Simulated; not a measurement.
Structure: SnSe2 as a 2H monolayer, at its r2SCAN minimum. In-plane lattice: a = 3.760 Å, b = 3.760 Å, γ = 120.0°; thickness between the outer nuclei 3.41 Å. Sn has 6 Se at 2.76 Å; Se has 3 Sn at 2.76 Å.

```yaml
crystal:
  lattice:
    - [3.75992, 0.00000, 0.00000]
    - [-1.87996, 3.25618, 0.00000]
    - [0.00000, 0.00000, 30.53192]
  atoms:
    - { symbol: Sn, position: [0.33333, 0.66667, 0.29477] }
    - { symbol: Se, position: [0.66667, 0.33333, 0.35060] }
    - { symbol: Se, position: [0.66667, 0.33333, 0.23895] }
```
The sheet repeats along a and b alone.

The questions ask for values computed with a PAW code on this geometry. Simulation only: non-magnetic, and no claim that this is the phase found in nature.

**Question.** Is there a gap with PBE, and of what kind?

**Answer.** With PBE the valence top lies at Γ and the conduction bottom at M, 0.06 eV higher; the smallest vertical gap, at M, is 0.55 eV. (This is within a few times the smearing of 0.02 eV, so the filling near the edges can be smeared.)

**Question.** What does PBE+SOC give for the gap (12×12×1 mesh)?

**Answer.** With PBE+SOC the bands overlap by 0.07 eV (counted from 1, band 46 peaks at Γ and band 47 bottoms out at M): no gap.

**Question.** How does the gap change from PBE to r2SCAN (12×12×1)?

**Answer.** The r2SCAN gap is indirect, 0.29 eV (Γ to M), below the direct gap of 0.81 eV at M. The gap differs by +0.23 eV from PBE's.

**Question.** Order these levels by the gap that they give, smallest first.
A. r2SCAN
B. PBE0
C. HSE06
D. PBE

**Answer.** D (0.06 eV), A (0.29 eV), C (0.62 eV), B (1.30 eV).

Only the levels marked +SOC include spin-orbit coupling.

Gaps or overlaps of about a tenth of an eV are at the limit of these meshes: between the points read a gap can be smaller or closed.

The meshes of the hybrids are coarse, so their gaps aren't converged to the digits shown.

Timing: 7 timed runs behind this (inputs of 3 atoms) took 5.4 to 29 s of wall time each (median 11 s), on 2 threads of AMD EPYC 7R13 (Zen 3), plus one NVIDIA H100 GPU for 5 of the runs. For example: PBE relaxation, 7.9 s on one NVIDIA H100 GPU, with 2 threads; PBE band structure, 11 s on 2 threads; r2SCAN single point, 19 s on 2 threads; HSE06 single point, 29 s on one NVIDIA H100 GPU, with 2 threads. This isn't a like-for-like benchmark. The hosts were shared, so the times are rough. The program was a development build.
